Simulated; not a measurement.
Method: DFT PBE, scalar-relativistic, plane waves, PAW. All cells share a 420 eV cutoff and Γ-centred k meshes spaced about 0.3 Å⁻¹ or finer (0.25 for metals, 2π included). No spin polarisation.

A search over trial structures of HfTi₂Ge₃ gave this relaxed cell.

```
CELL_PARAMETERS angstrom
5.51715 -4.90336 0.00000
5.51715 4.90336 0.00000
0.00000 0.00000 3.77092
ATOMIC_POSITIONS crystal
Hf 0.14017 0.85983 0.25000
Hf 0.85983 0.14017 0.75000
Ti 0.47612 0.19575 0.25000
Ti 0.19575 0.47612 0.75000
Ti 0.52388 0.80425 0.75000
Ti 0.80425 0.52388 0.25000
Ge 0.41151 0.58849 0.25000
Ge 0.58849 0.41151 0.75000
Ge 0.27021 0.08086 0.75000
Ge 0.08086 0.27021 0.25000
Ge 0.72979 0.91914 0.25000
Ge 0.91914 0.72979 0.75000
```

Q: Is this structure dynamically stable?

A: As far as tested, yes. The phonons on a 1×1×2 q mesh of the computed 12-atom cell show no imaginary mode. (Phonon run: 4×4×8 k mesh, Gaussian smearing of 0.10 eV.) The optical modes at Γ run from 84 to 278 cm⁻¹, and the highest mode on the mesh lies at 283 cm⁻¹. Around Hf lie 5 Ge at 2.66–2.74 Å, 2 Ge at 3.01 Å, 2 Hf at 3.33 Å and 4 Ti at 3.39 Å; Ti is surrounded by 5 Ge at 2.60–2.66 Å, 2 Ge at 2.88–2.90 Å, 4 Ti at 3.33–3.43 Å and 2 Hf at 3.39 Å; around Ge on a site of symmetry m2m lie 2 Ge at 2.56 Å, 1 Hf at 2.66 Å, 4 Ti at 2.66 Å and 2 Ti at 2.88 Å; around Ge on a site of symmetry m lie 3 Ti at 2.60–2.62 Å, 2 Ge at 2.65 Å, 2 Hf at 2.74 Å, 1 Ti at 2.90 Å and 1 Hf at 3.01 Å.

These runs have no spin–orbit coupling, which can matter for Hf. Phonons of metals hang on the k mesh and the smearing.

Wall time of the runs, where recorded: PBE cell relaxation (12 atoms), 4.5 min on one thread; PBE phonon run, 20 min on 3 threads. They ran on Intel Xeon Platinum 8375C (Ice Lake). Launch command of the longer: `dft run input.yaml --threads 3 --pin off --max-ram 7680MiB --backend cpu --events-out ev --progress --plain --runs-dir out`. Each time covers all that its run computed. The hosts were shared with other jobs. The program was a development build.
